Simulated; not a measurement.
Computed with DFT PBE, scalar-relativistic, plane waves, PAW. Several structures of In2As3 were relaxed, and the powder pattern of one of them was computed from 10° to 70° in 2θ (λ = 1.5406 Å; lines under 1 % are left out).

Cu Kα1 powder pattern (kinematic, no thermal factors).
| 2θ (°) | relative intensity |
| --- | --- |
| 19.12 | 17 |
| 23.48 | 63 |
| 33.44 | 8 |
| 38.81 | 100 |
| 43.61 | 4 |
| 45.86 | 31 |
| 52.14 | 5 |
| 56.05 | 17 |
| 59.78 | 2 |
| 61.59 | 12 |
| 66.86 | 1 |

Problem. Which structure gives it?
A. Space group Pn-3m (No. 224), cubic, a = 6.558 Å. Around In lie 6 As at 2.84 Å; As has 4 In at 2.84 Å and 4 As at 3.28 Å.
B. Space group Pm-3m (No. 221), cubic, a = 5.309 Å. Around In on its first site lie 6 As at 2.65 Å; around In on its second site lie 12 As at 3.75 Å (long contacts); As has 2 In at 2.65 Å, 4 In at 3.75 Å and 8 As at 3.75 Å.
C. Space group P-6m2 (No. 187), hexagonal, a = 4.990 Å, c = 5.881 Å. In on its first site has 2 As at 2.94 Å and 6 As at 3.12 Å; In on its second site has 3 As at 2.88 Å and 6 As at 3.36 Å; As on a site of symmetry 3m is surrounded by 1 As at 2.42 Å, 3 In at 3.12 Å, 3 In at 3.36 Å and 4 As at 3.36–3.46 Å; 1 more site not described.
D. Space group P6/mmm (No. 191), hexagonal, a = 9.541 Å, c = 2.770 Å. In has 3 As at 2.75 Å and 2 In at 2.77 Å; around As lie 2 In at 2.75 Å and 2 As at 2.77 Å.

Solution. A. Its strongest line, at 2θ = 38.81°, has d = λ/(2 sin θ) = 2.319 Å and is the (2 2 0) reflection of the conventional Pn-3m cell with a = 6.558 Å. The others have their strongest lines at 33.7° (B); 36.0° (C); 10.7° (D).

The cells needn't be stable.
